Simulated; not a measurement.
Level of theory: DFT PBE, scalar-relativistic, plane waves, PAW. Each cell gets a short relaxation within its symmetry: 420 eV, a coarse mesh through Γ, smearing of 0.15 eV, at most 16 steps to 0.08 eV/Å and 0.8 GPa. No spin polarisation. Energies are free energies per atom, good to about 0.1 eV/atom between metallic cells, end volumes are rough, and groups of ends are read at 0.1 Å.

Two unrelaxed guesses for Ga2Ge2Se3:

A.

```
CELL_PARAMETERS angstrom
-4.35000 4.35000 4.35000
4.35000 -4.35000 4.35000
4.35000 4.35000 -4.35000
ATOMIC_POSITIONS crystal
Ga 0.40000 0.40000 0.40000
Ga 0.50000 0.00000 0.10000
Ga 0.10000 0.50000 0.00000
Ga 0.00000 0.10000 0.50000
Ge 0.00000 0.54000 0.50000
Ge 0.96000 0.96000 0.96000
Ge 0.50000 0.00000 0.54000
Ge 0.54000 0.50000 0.00000
Se 0.33000 0.58000 0.75000
Se 0.92000 0.25000 0.17000
Se 0.25000 0.17000 0.92000
Se 0.17000 0.92000 0.25000
Se 0.58000 0.75000 0.33000
Se 0.75000 0.33000 0.58000
```

B.

```
CELL_PARAMETERS angstrom
5.30712 0.00000 0.00000
0.00000 5.30712 0.00000
0.00000 0.00000 6.92967
ATOMIC_POSITIONS crystal
Ga 0.00000 0.00000 0.50000
Ga 0.50000 0.50000 0.00000
Ge 0.50000 0.50000 0.70463
Ge 0.50000 0.50000 0.29537
Se 0.50000 0.00000 0.50000
Se 0.00000 0.50000 0.50000
Se 0.00000 0.00000 0.00000
```

**Question.** Compare their energies before and after the relaxation.

**Answer.** As given, A is lower by 0.66 eV/atom. Relaxed, A is lower by 0.49 eV/atom, so the order holds. A goes from I2_13 at 23.5 Å³/atom to I2_13 at 27.6 Å³/atom and gains 0.12 eV/atom. B goes from P4/mmm at 27.9 Å³/atom to P4/mmm at 29.0 Å³/atom and gains 0.29 eV/atom. The closest pair in A goes from Ge–Se at 2.41 Å to Ge–Se at 2.57 Å. The closest pair in B goes from Ga–Ge at 2.05 Å to Ge–Ge at 2.46 Å. At the end: counting Ge or Se atoms around Ga (for each partner element, those within 1.25 times its shortest distance or 1.15 times the sum of covalent radii, where it is the nearest in units of that sum or under 1.3; the shortest distance is added where it is long for a bond; a slash parts the counts of unlike sites), A has Ga 6 from 3.0 Å and B has Ga 2/4. B holds Ge–Ge pairs (shortest 2.46 Å); in A the shortest Ge–Ge distance is 4.23 Å.

Time and hardware: of two of the runs behind this (PBE cell relaxation; inputs of 7 to 14 atoms), the shorter took 32 s of wall time and the longer 54 s, on one thread of Intel Xeon at 2.7 GHz. Launch command: `dft run input.yaml --threads 1 --pin off --max-ram 2560MiB --backend cpu --events-out ev --progress --plain --runs-dir out`. The hosts were shared with other jobs. The program was a development build.
